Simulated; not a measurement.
Relaxing manganese (omega (AlB2-type))

Theory: DFT, PBEsol, plane waves (420 eV) with PAW, scalar-relativistic. The PAW files were generated under PBE, with cores re-solved for the functional.

k-point mesh 9×9×13, Fermi-Dirac smearing 0.1 eV, no spin polarisation. Cell and atoms relax.

Starting structure:

```yaml
crystal:
  lattice:
    - [4.0493320461, 0.0, 0.0]
    - [-2.024666023, 3.5068244202, 0.0]
    - [0.0, 0.0, 2.4822405442]
  atoms:
    - { symbol: Mn, position: [0.0, 0.0, 0.0] }
    - { symbol: Mn, position: [0.3333333333, 0.6666666667, 0.5] }
    - { symbol: Mn, position: [0.6666666667, 0.3333333333, 0.5] }
hamiltonian:
  xc: pbesol
  pseudopotentials:
    kind: paw
    paw:
      Mn: "pseudopotentials/Mn.paw"
basis:
  ecutwfc: 420
  fft_grid_basis: typed
kpoints:
  mp_grid: { grid: [9, 9, 13], shift: [0, 0, 0] }
magnetization:
  spin_polarized: false
scf:
  occupations: { method: fermi_dirac, width: 0.1 }
relax:
  max_steps: 60
  f_tol: 0.01
  cell: {}
output:
  write_density: true
  write_potential: true
  elf: true
  volumetric_format: npy
```

The pressure at the start is -28.3 GPa. By how much does the volume change?

From 11.75 to 10.40 Å³ per atom, -11.5 %. The final cell has a = 3.857 Å, c = 2.421 Å (c/a = 0.628).

How much energy does the relaxation gain?

138.4 meV per atom.

Spin polarisation is off here; a magnetic state may lie lower.

Time and hardware: the PBEsol relaxation behind this (3 atoms in its input) took 12 s on 2 threads (processor not recorded). The program was a development build.
